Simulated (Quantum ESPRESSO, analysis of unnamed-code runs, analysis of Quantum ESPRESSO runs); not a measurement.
## Reproducing a measured charge-transition level: Mn on the Ga site in GaP (Quantum ESPRESSO)

How near does this set-up come to the measured charge-transition level? Subject: Mn on the Ga site in GaP. Set-up: PBE, GBRV 1.5 PBE, 64-site cell, PBE lattice, k: the zone centre alone then 2x2x2 shifted, symmetric start, dielectric constants 9.1 and 11.1 (handbook). The model is a cell of 64 host atoms with 1 Ga taken out and 1 Mn put in. The level is the Fermi energy at which two charge states have equal formation energy, after a correction for the images of the charge. Another start tests whether the structure found is the lowest.

**The experiment.** (0/-1) level above the valence-band top: 0.4 eV, by temperature-dependent Hall effect (quoted in “Electronic structure of transition-atom impurities in GaP”, 1985, V. A. Singh and Alex Zunger, quoting earlier work (1976)).

Calculated with Quantum ESPRESSO 7.5; Quantum ESPRESSO plane-wave DFT, PBE, GBRV 1.5 PBE potentials; relaxation of all atoms of a defect supercell.

## (1) The starting structure

The cell holds 64 atoms: 31 Ga, 32 P and 1 Mn. Its edges and angles: a = 10.990 Å, b = 10.990 Å, c = 10.990 Å, α = 90.0°, β = 90.0°, γ = 90.0°. It derives from GaP (space group F-43m). Nearest the centre at fractional (0.500, 0.500, 0.500): Mn57 at 0.00 Å, P23 at 2.38 Å, P61 at 2.38 Å, P16 at 2.38 Å, P38 at 2.38 Å, Ga50 at 3.89 Å, Ga28 at 3.89 Å, Ga60 at 3.89 Å.

The host's primitive cell comes from a first run (Quantum ESPRESSO plane-wave DFT, PBE, GBRV 1.5 PBE potentials; relaxation of cell and atoms of a defect-free cell): vectors of 3.886, 3.886 and 3.886 Å. That is 20.74 Å³ an atom, 2.5 % over the diffraction cell's volume. The supercell is built on it.

## (2) Relaxation, charge 0

Every later number rests on the structure around the defect, so the atoms are relaxed at the host's lattice first.

Contents of pw.in:

```
&CONTROL
  calculation = 'relax'
  prefix = 'pwscf'
  outdir = './tmp'
  pseudo_dir = './pseudo'
  tprnfor = .true.
  disk_io = 'low'
  nstep = 70
  forc_conv_thr = 0.00078
  etot_conv_thr = 0.0001
/
&SYSTEM
  ibrav = 0
  nat = 64
  ntyp = 3
  ecutwfc = 45
  ecutrho = 360
  nbnd = 388
  occupations = 'smearing'
  smearing = 'fd'
  degauss = 0.00073499
  nspin = 2
  starting_magnetization(1) = 0.0263
  starting_magnetization(2) = 0.1
  starting_magnetization(3) = 0.0333
  tot_magnetization = 4
/
&ELECTRONS
  conv_thr = 6d-08
  electron_maxstep = 100
  mixing_beta = 0.3
/
&IONS
  ion_dynamics = 'bfgs'
/
ATOMIC_SPECIES
Ga    69.7230 ga_pbe_v1.4.uspp.F.UPF
P     30.9738 p_pbe_v1.5.uspp.F.UPF
Mn    54.9380 mn_pbe_v1.5.uspp.F.UPF
CELL_PARAMETERS angstrom
  10.9900019480    0.0000000000    0.0000000000
   0.0000000000    0.0000000000  -10.9900019480
   0.0000000000   10.9900019480    0.0000000000
ATOMIC_POSITIONS crystal
Ga     0.0000000000    0.0000000000    0.0000000000
Ga     0.0000000000    0.2500000000    0.2500000000
Ga     0.2500000000    0.0000000000    0.2500000000
Ga     0.2500000000    0.2500000000    0.0000000000
P      0.1250000000    0.1250000000    0.1250000000
P      0.1250000000    0.3750000000    0.3750000000
P      0.3750000000    0.1250000000    0.3750000000
P      0.3750000000    0.3750000000    0.1250000000
Ga     0.0000000000    0.0000000000    0.5000000000
Ga     0.0000000000    0.2500000000    0.7500000000
Ga     0.2500000000    0.0000000000    0.7500000000
Ga     0.2500000000    0.2500000000    0.5000000000
P      0.1250000000    0.1250000000    0.6250000000
P      0.1250000000    0.3750000000    0.8750000000
P      0.3750000000    0.1250000000    0.8750000000
P      0.3750000000    0.3750000000    0.6250000000
Ga     0.0000000000    0.5000000000    0.0000000000
Ga     0.0000000000    0.7500000000    0.2500000000
Ga     0.2500000000    0.5000000000    0.2500000000
Ga     0.2500000000    0.7500000000    0.0000000000
P      0.1250000000    0.6250000000    0.1250000000
P      0.1250000000    0.8750000000    0.3750000000
P      0.3750000000    0.6250000000    0.3750000000
P      0.3750000000    0.8750000000    0.1250000000
Ga     0.0000000000    0.5000000000    0.5000000000
Ga     0.0000000000    0.7500000000    0.7500000000
Ga     0.2500000000    0.5000000000    0.7500000000
Ga     0.2500000000    0.7500000000    0.5000000000
P      0.1250000000    0.6250000000    0.6250000000
P      0.1250000000    0.8750000000    0.8750000000
P      0.3750000000    0.6250000000    0.8750000000
P      0.3750000000    0.8750000000    0.6250000000
Ga     0.5000000000    0.0000000000    0.0000000000
Ga     0.5000000000    0.2500000000    0.2500000000
Ga     0.7500000000    0.0000000000    0.2500000000
Ga     0.7500000000    0.2500000000    0.0000000000
P      0.6250000000    0.1250000000    0.1250000000
P      0.6250000000    0.3750000000    0.3750000000
P      0.8750000000    0.1250000000    0.3750000000
P      0.8750000000    0.3750000000    0.1250000000
Ga     0.5000000000    0.0000000000    0.5000000000
Ga     0.5000000000    0.2500000000    0.7500000000
Ga     0.7500000000    0.0000000000    0.7500000000
Ga     0.7500000000    0.2500000000    0.5000000000
P      0.6250000000    0.1250000000    0.6250000000
P      0.6250000000    0.3750000000    0.8750000000
P      0.8750000000    0.1250000000    0.8750000000
P      0.8750000000    0.3750000000    0.6250000000
Ga     0.5000000000    0.5000000000    0.0000000000
Ga     0.5000000000    0.7500000000    0.2500000000
Ga     0.7500000000    0.5000000000    0.2500000000
Ga     0.7500000000    0.7500000000    0.0000000000
P      0.6250000000    0.6250000000    0.1250000000
P      0.6250000000    0.8750000000    0.3750000000
P      0.8750000000    0.6250000000    0.3750000000
P      0.8750000000    0.8750000000    0.1250000000
Mn     0.5000000000    0.5000000000    0.5000000000
Ga     0.5000000000    0.7500000000    0.7500000000
Ga     0.7500000000    0.5000000000    0.7500000000
Ga     0.7500000000    0.7500000000    0.5000000000
P      0.6250000000    0.6250000000    0.6250000000
P      0.6250000000    0.8750000000    0.8750000000
P      0.8750000000    0.6250000000    0.8750000000
P      0.8750000000    0.8750000000    0.6250000000
K_POINTS gamma
```

Started as:

```
$ OMP_NUM_THREADS=1 mpirun -n 4 pw.x -in pw.in > pw.out
```

What it wrote:

```text
This program is part of the open-source Quantum ESPRESSO suite
     for quantum simulation of materials; please cite
         "P. Giannozzi et al., J. Phys.:Condens. Matter 21 395502 (2009);
         "P. Giannozzi et al., J. Phys.:Condens. Matter 29 465901 (2017);
         "P. Giannozzi et al., J. Chem. Phys. 152 154105 (2020);
          URL
     in publications or presentations arising from this work. More details at

     gamma-point specific algorithms are used
     Message from routine setup:
     using ibrav=0 with symmetry is DISCOURAGED, use correct ibrav instead

     Subspace diagonalization in iterative solution of the eigenvalue problem:
     one sub-group per band group will be used
     scalapack distributed-memory algorithm (size of sub-group:  2*  2 procs)

     --------------------
     sticks:   dense  smooth     PW     G-vecs:    dense   smooth      PW
     Min        3088    1544    386               258472    91368   11438
     Max        3092    1546    388               258480    91378   11444
     Sum       12361    6181   1549              1033909   365493   45769

     Using Slab Decomposition

     bravais-lattice index     =            0
     lattice parameter (alat)  =      20.7681  a.u.
     unit-cell volume          =    8957.5638 (a.u.)^3
     number of atoms/cell      =           64
     number of atomic types    =            3
     number of electrons       =       764.00 (up: 384.00, down: 380.00)
     number of Kohn-Sham states=          388
     kinetic-energy cutoff     =      45.0000  Ry
     charge density cutoff     =     360.0000  Ry
     scf convergence threshold =      6.0E-08
     mixing beta               =       0.3000
     number of iterations used =            8  plain     mixing
     energy convergence thresh.=      1.0E-04
     force convergence thresh. =      7.8E-04
     Exchange-correlation=  SLA  PW   PBX  PBC
                           (   1   4   3   4   0   0   0)
     nstep                     =           70

     celldm(1)=  20.768094  celldm(2)=   0.000000  celldm(3)=   0.000000
     celldm(4)=   0.000000  celldm(5)=   0.000000  celldm(6)=   0.000000

     crystal axes: (cart. coord. in units of alat)
               a(1) = (   1.000000   0.000000   0.000000 )
               a(2) = (   0.000000   0.000000  -1.000000 )
               a(3) = (   0.000000   1.000000   0.000000 )

     reciprocal axes: (cart. coord. in units 2 pi/alat)
               b(1) = (  1.000000 -0.000000  0.000000 )
               b(2) = (  0.000000  0.000000 -1.000000 )
               b(3) = ( -0.000000  1.000000  0.000000 )

     PseudoPot. # 1 for Ga read from file:
     ga_pbe_v1.4.uspp.F.UPF
     Pseudo is Ultrasoft + core correction, Zval = 19.0
     Generated by new atomic code, or converted to UPF format
     Using radial grid of  871 points,  6 beta functions with:
                l(1) =   0
                l(2) =   0
                l(3) =   1
                l(4) =   1
                l(5) =   2
                l(6) =   2
     Q(r) pseudized with  8 coefficients,  rinner =    1.250   1.250   1.250
                                                       1.250   1.250

     PseudoPot. # 2 for P  read from file:
     p_pbe_v1.5.uspp.F.UPF
     Pseudo is Ultrasoft + core correction, Zval =  5.0
     Generated by new atomic code, or converted to UPF format
     Using radial grid of  903 points,  6 beta functions with:
                l(1) =   0
                l(2) =   0
                l(3) =   1
                l(4) =   1
                l(5) =   2
                l(6) =   2
     Q(r) pseudized with  8 coefficients,  rinner =    1.300   1.300   1.300
                                                       1.300   1.300

     PseudoPot. # 3 for Mn read from file:
     mn_pbe_v1.5.uspp.F.UPF
     Pseudo is Ultrasoft + core correction, Zval = 15.0
     Generated by new atomic code, or converted to UPF format
     Using radial grid of  859 points,  6 beta functions with:
                l(1) =   0
                l(2) =   0
                l(3) =   1
                l(4) =   1
                l(5) =   2
                l(6) =   2
     Q(r) pseudized with  8 coefficients,  rinner =    0.950   0.950   0.950
                                                       0.950   0.950

     atomic species   valence    mass     pseudopotential
     Ga               19.00    69.72300     Ga( 1.00)
     P                 5.00    30.97380     P ( 1.00)
     Mn               15.00    54.93800     Mn( 1.00)

     Starting magnetic structure
     atomic species   magnetization
     Ga              0.026
     P               0.100
     Mn              0.033

     24 Sym. Ops. (no inversion) found

   Cartesian axes

     site n.     atom                  positions (alat units)
         1        Ga     tau(   1) = (   0.0000000   0.0000000   0.0000000  )
         2        Ga     tau(   2) = (   0.0000000   0.2500000  -0.2500000  )
         3        Ga     tau(   3) = (   0.2500000   0.2500000   0.0000000  )
         4        Ga     tau(   4) = (   0.2500000   0.0000000  -0.2500000  )
         5        P      tau(   5) = (   0.1250000   0.1250000  -0.1250000  )
         6        P      tau(   6) = (   0.1250000   0.3750000  -0.3750000  )
         7        P      tau(   7) = (   0.3750000   0.3750000  -0.1250000  )
         8        P      tau(   8) = (   0.3750000   0.1250000  -0.3750000  )
         9        Ga     tau(   9) = (   0.0000000   0.5000000   0.0000000  )
        10        Ga     tau(  10) = (   0.0000000   0.7500000  -0.2500000  )
        11        Ga     tau(  11) = (   0.2500000   0.7500000   0.0000000  )
        12        Ga     tau(  12) = (   0.2500000   0.5000000  -0.2500000  )
        13        P      tau(  13) = (   0.1250000   0.6250000  -0.1250000  )
        14        P      tau(  14) = (   0.1250000   0.8750000  -0.3750000  )
        15        P      tau(  15) = (   0.3750000   0.8750000  -0.1250000  )
        16        P      tau(  16) = (   0.3750000   0.6250000  -0.3750000  )
        17        Ga     tau(  17) = (   0.0000000   0.0000000  -0.5000000  )
        18        Ga     tau(  18) = (   0.0000000   0.2500000  -0.7500000  )
        19        Ga     tau(  19) = (   0.2500000   0.2500000  -0.5000000  )
        20        Ga     tau(  20) = (   0.2500000   0.0000000  -0.7500000  )
        21        P      tau(  21) = (   0.1250000   0.1250000  -0.6250000  )
        22        P      tau(  22) = (   0.1250000   0.3750000  -0.8750000  )
        23        P      tau(  23) = (   0.3750000   0.3750000  -0.6250000  )
[...]
atom  10 (R=0.089)  charge= 16.9076  magn= -0.0005
     atom  11 (R=0.089)  charge= 16.9076  magn= -0.0005
     atom  12 (R=0.089)  charge= 16.9052  magn=  0.0063
     atom  13 (R=0.089)  charge=  2.9126  magn= -0.0011
     atom  14 (R=0.089)  charge=  2.9126  magn= -0.0011
     atom  15 (R=0.089)  charge=  2.9126  magn= -0.0011
     atom  16 (R=0.089)  charge=  2.9208  magn= -0.0095
[...]
atom  57 (R=0.089)  charge= 12.9605  magn=  3.3746
     atom  58 (R=0.089)  charge= 16.9052  magn=  0.0063
     atom  59 (R=0.089)  charge= 16.9052  magn=  0.0063
     atom  60 (R=0.089)  charge= 16.9052  magn=  0.0063
     atom  61 (R=0.089)  charge=  2.9208  magn= -0.0095
     atom  62 (R=0.089)  charge=  2.9126  magn= -0.0011
     atom  63 (R=0.089)  charge=  2.9126  magn= -0.0011
     atom  64 (R=0.089)  charge=  2.9126  magn= -0.0011

     End of self-consistent calculation

 ------ SPIN UP ------------

          k = 0.0000 0.0000 0.0000 ( 22885 PWs)   bands (ev):

   -86.6522 -86.6522 -86.6522 -86.6407 -86.6405 -86.6405 -86.6405 -86.6405
   -86.6405 -86.6405 -86.6405 -86.6405 -86.6404 -86.6404 -86.6404 -86.6397
   -86.6397 -86.6397 -86.6396 -86.6396 -86.6396 -86.6396 -86.6396 -86.6396
   -86.6395 -86.6395 -86.6395 -86.6391 -86.6391 -86.6391 -86.6391 -86.6390
   -86.6390 -86.6390 -86.6390 -86.6390 -86.6389 -86.6389 -86.6389 -86.6380
   -86.6380 -86.6380 -86.6380 -86.6380 -86.6380 -86.6342 -86.6342 -86.6342
   -86.6108 -86.6108 -86.6108 -86.6100 -86.6100 -86.6100 -86.6099 -86.6099
   -86.6099 -86.5947 -86.5947 -86.5947 -86.5946 -86.5946 -86.5946 -86.5946
   -86.5946 -86.5946 -86.5944 -86.5944 -86.5944 -86.5919 -86.5919 -86.5919
   -86.5918 -86.5918 -86.5918 -86.5918 -86.5918 -86.5918 -86.5917 -86.5917
   -86.5917 -86.5895 -86.5893 -86.5893 -86.5893 -86.5893 -86.5893 -86.5892
   -86.5892 -86.5892 -86.5892 -86.5892 -86.5892 -73.3262 -42.0624 -42.0624
   -42.0624  -7.1771  -7.1771  -7.1771  -7.1557  -7.1557  -7.1557  -7.1547
    -7.1547  -7.1547  -7.1488  -7.1454  -7.1454  -7.1454  -7.1353  -7.1353
    -7.1293  -7.1261  -7.1261  -7.1261  -7.1249  -7.1249  -7.1249  -7.1219
    -7.1219  -7.1219  -7.1142  -7.1142  -7.0974  -7.0785  -7.0785  -7.0785
[...]
7.8188   9.0391   9.0391   9.0450

 ------ SPIN DOWN ----------

          k = 0.0000 0.0000 0.0000 ( 22885 PWs)   bands (ev):

[...]
4.0760   4.1091   4.1091   4.1091   4.1185   4.1185   4.1185   4.1282
     4.1282   4.1300   4.1300   4.1300   4.1430   4.1430   4.1430   4.3457
     4.3457   4.3457   4.8340   4.8340   4.8340   4.8555   4.9131   4.9131
     4.9131   5.7102   5.7102   5.7102   5.7988   5.7988   5.7988   5.8057
     5.8057   5.8057   5.8952   5.8952   5.8952   6.2110   6.2110   6.2526
     6.2526   6.2526   6.2580   6.2580   6.2580   6.2586   6.2817   6.2817
     6.2817   6.3155   6.3155   6.3155   6.3384   6.3384   6.3606   6.3606
     6.3606   7.3284   7.3284   7.3284   8.6063   8.6063   8.9309   8.9309
     8.9309   9.0777   9.0778   9.0778

     the spin up/dw Fermi energies are     7.8257    7.6789 ev

!    total energy              =  -13584.97309999 Ry
     estimated scf accuracy    <          2.4E-10 Ry
     smearing contrib. (-TS)   =      -0.00140349 Ry
     internal energy E=F+TS    =  -13584.97169649 Ry

     The total energy is F=E-TS. E is the sum of the following terms:
     one-electron contribution =  -12532.67555245 Ry
     hartree contribution      =    6525.36788716 Ry
     xc contribution           =   -1721.64787284 Ry
     ewald contribution        =   -5856.01615836 Ry

     total magnetization       =     4.00 Bohr mag/cell
     absolute magnetization    =     4.60 Bohr mag/cell

     convergence has been achieved in  10 iterations

     Forces acting on atoms (cartesian axes, Ry/au):

     atom    1 type  1   force =     0.00000000    0.00000000    0.00000000
     atom    2 type  1   force =     0.00044376   -0.00002566    0.00002566
     atom    3 type  1   force =    -0.00002566   -0.00002566   -0.00044376
     atom    4 type  1   force =    -0.00002566    0.00044376    0.00002566
     atom    5 type  2   force =     0.00000454    0.00000454   -0.00000454
     atom    6 type  2   force =     0.00050406    0.00024622   -0.00024622
     atom    7 type  2   force =     0.00024622    0.00024622   -0.00050406
     atom    8 type  2   force =     0.00024622    0.00050406   -0.00024622
     atom    9 type  1   force =     0.00000000    0.00000000    0.00000000
     atom   10 type  1   force =    -0.00044376    0.00002566    0.00002566
     atom   11 type  1   force =    -0.00002566    0.00002566    0.00044376
     atom   12 type  1   force =    -0.00010201   -0.00003008    0.00010201
     atom   13 type  2   force =     0.00065490    0.00008334   -0.00065490
     atom   14 type  2   force =     0.00065490   -0.00065490    0.00008334
     atom   15 type  2   force =    -0.00008334   -0.00065490   -0.00065490
     atom   16 type  2   force =     0.00021038   -0.00021038   -0.00021038
[...]
atom   57 type  3   force =     0.00000000    0.00000000    0.00000000
     atom   58 type  1   force =    -0.00003008    0.00010201   -0.00010201
     atom   59 type  1   force =     0.00010201    0.00010201    0.00003008
     atom   60 type  1   force =     0.00010201   -0.00003008   -0.00010201
     atom   61 type  2   force =    -0.00021038   -0.00021038    0.00021038
     atom   62 type  2   force =     0.00008334   -0.00065490    0.00065490
     atom   63 type  2   force =    -0.00065490   -0.00065490   -0.00008334
     atom   64 type  2   force =    -0.00065490    0.00008334    0.00065490

     Total force =     0.004249     Total SCF correction =     0.000078
     Energy error            =      2.5E-05 Ry
     Gradient error          =      6.5E-04 Ry/Bohr

     bfgs converged in   6 scf cycles and   5 bfgs steps
     (criteria: energy <  1.0E-04 Ry, force <  7.8E-04 Ry/Bohr)

     End of BFGS Geometry Optimization

     Final energy             =  -13584.9730999889 Ry

     File ./tmp/pwscf.bfgs deleted, as requested
Begin final coordinates

ATOMIC_POSITIONS (crystal)
Ga               0.0000000000        0.0000000000        0.0000000000
Ga               0.0000329490        0.2500330053        0.2500330053
Ga               0.2500330053        0.0000329490        0.2500330053
Ga               0.2500330053        0.2500330053        0.0000329490
P                0.1249978844        0.1249978844        0.1249978844
P                0.1251160629        0.3750133473        0.3750133473
P                0.3750133473        0.1251160629        0.3750133473
P                0.3750133473        0.3750133473        0.1251160629
Ga               0.0000000000        0.0000000000        0.5000000000
Ga              -0.0000329490        0.2500330053        0.7499669947
Ga               0.2500330053       -0.0000329490        0.7499669947
Ga               0.2505951626        0.2505951626        0.5006622732
P                0.1246891584        0.1246891584        0.6250812304
P                0.1246891584        0.3749187696        0.8753108416
P                0.3749187696        0.1246891584        0.8753108416
P                0.3761103605        0.3761103605        0.6238896395
[...]
Mn               0.5000000000        0.5000000000        0.5000000000
Ga               0.5006622732        0.7494048374        0.7494048374
Ga               0.7494048374        0.5006622732        0.7494048374
Ga               0.7494048374        0.7494048374        0.5006622732
P                0.6238896395        0.6238896395        0.6238896395
P                0.6250812304        0.8753108416        0.8753108416
P                0.8753108416        0.6250812304        0.8753108416
P                0.8753108416        0.8753108416        0.6250812304
End final coordinates

=------------------------------------------------------------------------------=
   JOB DONE.
=------------------------------------------------------------------------------=
```

It took 33 min on 4 MPI ranks of Arm Neoverse V1, shared host; peak memory 3.5 GiB; 2.2 h of CPU time.

[end of part 1 of 4]

[Logs are printed without paths, hosts, clocks, repeated set-up lines and the standing remarks that a program may print on its own settings, such as how far it seeks lower states.]

[Hosts, paths, dates, database ids (printed as entryN), source tags and the programs' standing remarks are cut or masked in the printed files.]

[For some hosts the program warned that the k-mesh of the response run may be too coarse for force constants and the static dielectric constant; such warnings are not shown here.]
